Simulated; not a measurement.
The calculation used DFT PBE, scalar-relativistic, plane waves, PAW, and for the lanthanide a 4f-in-core norm-conserving potential. Settings: cutoff 660 eV, Γ-centred meshes spaced at most about 0.3 Å⁻¹, and about 0.25 Å⁻¹ or finer for metals (2π included), Gaussian smearing. No spin polarisation in the final relaxations.

Temperature and zero-point effects are left out. All come from trial cells, and lower structures may exist.

Question: These unrelaxed guesses for Pr3Br2 are each relaxed within their symmetry. Order them by the energy at which they end, lowest first.
A.

```
Pr Br
1.0
     5.10962    0.00000    0.00000
     0.00000    5.10962    0.00000
     0.00000    0.00000    7.22684
Pr Br
3 2
Direct
  0.50000 0.50000 0.00000
  0.50000 0.00000 0.50000
  0.00000 0.50000 0.50000
  0.00000 0.00000 0.81337
  0.00000 0.00000 0.18663
```

B.

```
Pr Br
1.0
     5.37150    0.00000    0.00000
    -2.68575    4.65186    0.00000
     0.00000    0.00000    8.42888
Pr Br
3 2
Direct
  0.33333 0.66667 0.14544
  0.00000 0.00000 0.50000
  0.66667 0.33333 0.85456
  0.66667 0.33333 0.25187
  0.33333 0.66667 0.74813
```

C.

```
Pr Br
1.0
     4.72089    0.00000    0.00000
     0.00000    4.72089    0.00000
     0.00000    0.00000    4.72089
Pr Br
3 2
Direct
  0.00000 0.50000 0.50000
  0.50000 0.00000 0.50000
  0.50000 0.50000 0.00000
  0.00000 0.00000 0.00000
  0.50000 0.50000 0.50000
```

Answer: B (ends in P-3m1, 0 meV/atom), A (ends in P4/mmm, 0.39 eV/atom), C (ends in Pm-3m, 0.76 eV/atom).

In P-3m1, P4/mmm, Pm-3m an odd number of valence electrons (the lanthanide is held trivalent, its 4f shell in the core) allows no gap without spin; another valence of the lanthanide, a larger cell or a magnetic state could open one. A magnetic state wasn't ruled out in cells without spin, among them P-3m1, P4/mmm, Pm-3m. With atoms moved at random, P-3m1 came back. Other cells relaxed within their symmetry can be saddle points. Some types were kept out of the candidates beforehand, so the set may lack a known form.

The lanthanide is trivalent by construction, without f bands, f moments or other valences.

Time and hardware: 3 of the runs behind this (PBE cell relaxation; inputs of 5 atoms) took 65 s to 2.5 min of wall time each, on one thread of Arm Neoverse V1. Launch command: `dft run input.yaml --threads 1 --pin off --max-ram 2560MiB --backend cpu --events-out ev --progress --plain --runs-dir out`. The hosts were shared, and the program was a development build.
